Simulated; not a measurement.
Relaxing cobalt (bcc)

All numbers below come from an electronic-structure code, DFT, LDA (PW92), plane waves (420 eV) with PAW, scalar-relativistic. The PAW files were generated under PBE, with cores re-solved for the functional.

k-point mesh 16×16×16, Fermi-Dirac smearing 0.05 eV, starting moments 1.70 μB. Cell and atoms relax.

Starting structure:

```cif
data_structure
_symmetry_space_group_name_H-M 'P 1'
_symmetry_Int_Tables_number 1
_cell_length_a 2.4320
_cell_length_b 2.4320
_cell_length_c 2.4320
_cell_angle_alpha 109.471
_cell_angle_beta 109.471
_cell_angle_gamma 109.471
_cell_volume 11.07
loop_
_atom_site_label
_atom_site_type_symbol
_atom_site_fract_x
_atom_site_fract_y
_atom_site_fract_z
_atom_site_occupancy
Co1 Co 0.00000 0.00000 0.00000 1
```

Task: The pressure at the start is -17.7 GPa. By how much does the volume change?

Result: From 11.07 to 10.21 Å³ per atom, -7.8 %. The final cell has a = 2.733 Å.

Task: How much energy does the relaxation gain?

Result: 51.8 meV per atom.

Task: Which magnetic state does it end in?

Result: ferromagnetic, net 1.65 μB per atom; moments 1.69 μB.

The run behind this needed 14 s (wall time) on 2 threads of Intel Xeon 6975P-C (Granite Rapids). The host was shared with other jobs. The program was a development build.
